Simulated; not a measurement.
# Calculated ¹⁷O NMR of the central transition for H₄OF₂ with one atom moved

Cell: a COD entry, relaxed with PBE at fixed cell and then changed (atom 1 (H) moved by 0.05 Å).

```xyz
28
Lattice="3.4710 0.0000 0.0000 0.0000 6.0090 0.0000 -1.3463 0.0000 11.2900" Properties=species:S:1:pos:R:3 pbc="T T T"
H    -0.2475    2.1024    4.3972
H     3.0424    5.1140    1.2972
H     2.3692    3.8995    6.9422
H    -0.9176    0.8950    9.9928
H     0.8517    1.8380    0.6270
H     1.9462    4.8425    5.0180
H     1.2731    4.1710   10.6630
H     0.1785    1.1665    6.2720
H     0.8878    2.3856    2.2265
H     1.9100    5.3901    3.4185
H     1.2369    3.6234    9.0635
H     0.2147    0.6189    7.8715
H     1.8640    1.1084    1.7417
H     0.9339    4.1129    3.9034
H     0.2607    4.9006    9.5484
H     1.1909    1.8961    7.3867
O     1.4309    1.9973    1.4431
O     1.3670    5.0018    4.2019
O     0.6939    4.0117    9.8469
O     0.7577    1.0072    7.0881
F     0.2681    2.9251    3.4302
F     2.5298    5.9296    2.2149
F     1.8566    3.0839    7.8599
F    -0.4050    0.0794    9.0752
F     2.7904    1.5068    5.0507
F     0.0075    4.5113    0.5943
F    -0.6656    4.5022    6.2393
F     2.1173    1.4977   10.6958
```

Atoms are numbered from 1 in the order listed; like atoms form one site, named after its first atom.

The numbers come from a DFT calculation (PBE, plane waves and PAW, scalar-relativistic, 420 eV cutoff, Γ-centred 6×4×2 k-points, Fermi–Dirac smearing 0.02 eV).

¹⁷O has I = 5/2 and Q = -25.58 mb (Pyykkö 2018); at 16.4 T its Larmor frequency is ν₀ = 94.7 MHz. Only the quadrupole interaction is simulated: positions count from each site's isotropic chemical shift, and J coupling is left out, as are shift anisotropy and dipolar coupling, which fast spinning averages.

(1) Simulate the second-order pattern (fast magic-angle spinning, Gaussian broadening 0.5 kHz) of site O19 (3 H at 1.01–1.03 Å).

Answers

(1) The calculation gives C_Q = 8.02 MHz and η = 0.10, so ν_Q = 1.20 MHz and the centre of gravity lies at -43.2 ppm (-4.09 kHz).

(offset (kHz), height): (-10.635, 0), (-10.313, 2), (-9.990, 5), (-9.668, 6), (-9.345, 7), (-9.022, 7), (-8.700, 7), (-8.377, 7), (-8.055, 8), (-7.732, 8), (-7.409, 8), (-7.087, 10), (-6.764, 26), (-6.442, 65), (-6.119, 86), (-5.797, 72), (-5.474, 58), (-5.151, 52), (-4.829, 49), (-4.506, 48), (-4.184, 47), (-3.861, 48), (-3.539, 49), (-3.216, 51), (-2.893, 55), (-2.571, 61), (-2.248, 74), (-1.926, 98), (-1.603, 100), (-1.281, 58), (-0.958, 13), (-0.635, 1)

At O19 V_zz stands upright on the plane through its three neighbours (within 2°).

The atoms aren't relaxed after the move (largest force 1.0 eV/Å).

The run behind this (28 atoms in its input) took 64 s of wall time on one thread of Arm Neoverse V1. Command: `dft run input.yaml --threads 1 --pin off --max-ram 3072MiB --backend cpu --events-out ev --progress --plain --runs-dir out`. The host was shared, and the program was a development build.
